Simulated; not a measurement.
**FeBiO3 under strain: Quadrupolar parameters**

The cell is a diffraction structure from the COD, relaxed with PBE at fixed cell and then changed (z compressed by 2 %, ions relaxed).

```
Fe Bi O
1.0
     5.57690    0.00000    0.00000
    -2.78835    4.82991    0.00000
    -0.00005   -3.21919    4.52513
Fe Bi O
2 2 6
Direct
  0.68942 0.81834 0.78982
  0.18943 0.81834 0.28982
  0.91817 0.27581 0.47604
  0.41815 0.27581 0.97604
  0.97660 0.79248 0.59990
  0.52541 0.94147 0.59986
  0.47656 0.94147 0.09986
  0.37638 0.34130 0.59985
  0.02541 0.34129 0.09986
  0.87638 0.79247 0.09990
```

Sites (sets of like atoms) are named by element and the number of their first atom in this list.

Level of theory: DFT, PBE, plane waves and PAW, scalar-relativistic, collinear spin, 420 eV cutoff, Γ-centred 7×8×7 k-points, Fermi–Dirac smearing 0.02 eV. Start moments as typed (μB): 5 on each Fe, none on the rest. The program fits them to the shells of the files, so those used differ somewhat.

Conventions: |V_zz| ≥ |V_yy| ≥ |V_xx|, η = (V_xx − V_yy)/V_zz, C_Q = eQV_zz/h. ν_Q = 3|C_Q|/[2I(2I − 1)].

209Bi: I = 9/2, Q = -516.0 mb; ¹⁷O: I = 5/2, Q = -25.58 mb. Nuclear quadrupole moments: year-2017 set (Pyykkö).

| site | atoms (order as listed) | first shell | C_Q (MHz) | η | ν_Q (MHz) |
| --- | --- | --- | --- | --- | --- |
| Bi | 3, 4 | 6 O at 2.32–2.44 Å | 166 | 0.00 | 6.93 |
| O | 5, 6, 7, 8, 9, 10 | 2 Fe at 1.94–2.11 Å, 2 Bi at 2.32–2.44 Å; also 2 Bi at 3.25–3.32 Å | 1.73 | 0.53 | 0.259 |

An axis of threefold or higher order runs through Bi, so V_zz lies along it and η is zero.

Fe has no stable isotope with a ground-state quadrupole moment in the table, so these sites are left out.

The moments were started parallel, and the run ended with some of them reversed. Spin–orbit coupling is left out, which by the program's warning shifts gradients at and beside heavy atoms such as Bi by some per cent, and by up to a factor of two. The magnetic order is the one that the run reached from its start moments, not necessarily the measured one.

Cost: the run behind this (10 atoms in its input) took 2.5 min on 4 threads of AMD EPYC 9R45 (Zen 5), with a peak memory of 3.1 GiB. The command was `dft run input.yaml --threads 4 --pin off --max-ram 8192MiB --backend cpu --events-out ev --progress --plain --runs-dir out`. The host was shared, and the program was a development build.
